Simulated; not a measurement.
**ThPdSi (BaPtSb-type structure)**

Level of theory: DFT, PBEsol, scalar-relativistic, no spin polarisation; plane waves to 420 eV with PAW datasets, Γ-centred 8×8×8 mesh, 0.05 eV Gaussian smearing. The datasets are the program's generated set soft_2.

```
CELL_PARAMETERS angstrom
4.33410 0.00000 0.00000
-2.16705 3.75344 0.00000
0.00000 0.00000 3.74713
ATOMIC_POSITIONS crystal
Th 0.00000 0.00000 0.00000
Pd 0.66667 0.33333 0.50000
Si 0.33333 0.66667 0.50000
```

The start was a prototype's sites filled with these elements, not a measured cell.

The cell is relaxed to zero pressure at this level.

The cell has space group P-6m2 (read at 0.01 Å). In it the stress is 0.05, 0.05, 0.09, 0.00, 0.00, 0.00 GPa and the largest force component 0.000 eV/Å. Each change below starts from this cell, without further relaxation. Stress is in GPa, positive in compression, in the order xx, yy, zz, yz, xz, xy; energies are counted from the cell above and are free energies with the smearing's entropy, which match forces and stress in a metal.

One atom was moved along a Cartesian axis, and these forces appeared. Which atom, and about how far?
```
atom  Fx (eV/Å)      Fy     Fz
 Th1      0.475  -0.059  0.000
 Pd2     -1.641  -0.255  0.000
 Si3      1.166   0.314  0.000
```

Atom 2 (Pd) is moved by 0.20 Å along x; the energy changes by 159.2 meV per cell.

What stress follows from an engineering strain of -1 % in xx, atoms carried along?

2.71, 1.08, 1.08, 0.00, 0.00, 0.00 GPa; the energy changes by 5.2 meV per cell.
| atom | Fx (eV/Å) | Fy | Fz |
| --- | --- | --- | --- |
| Th1 | 0.000 | 0.039 | 0.000 |
| Pd2 | 0.000 | -0.045 | 0.000 |
| Si3 | 0.000 | 0.005 | 0.000 |
The change of the stress over the strain gives a clamped-atom stiffness of about 266 GPa for this component, a secant value that lies under the elastic constant in tension and over it in compression, by several per cent for each per cent of strain.
In a harmonic crystal the energy would rise by V(½Cε² − σ₀ε), with σ₀ the stress of the unstrained cell, = 5.2 meV, which matches.

For elements this heavy, spin–orbit coupling would shift levels and gaps; it isn't included here.

Time and hardware: 3 timed runs behind this (PBEsol single point; inputs of 3 atoms) took 2.8 to 9.3 s of wall time each, on 4 threads of Arm Neoverse V2. Launch command: `dft run input.yaml --threads 4 --pin off --max-ram 4096MiB --backend cpu --events-out ev --progress --plain --runs-dir out`. The hosts were shared, so the times are rough. The program was a development build.
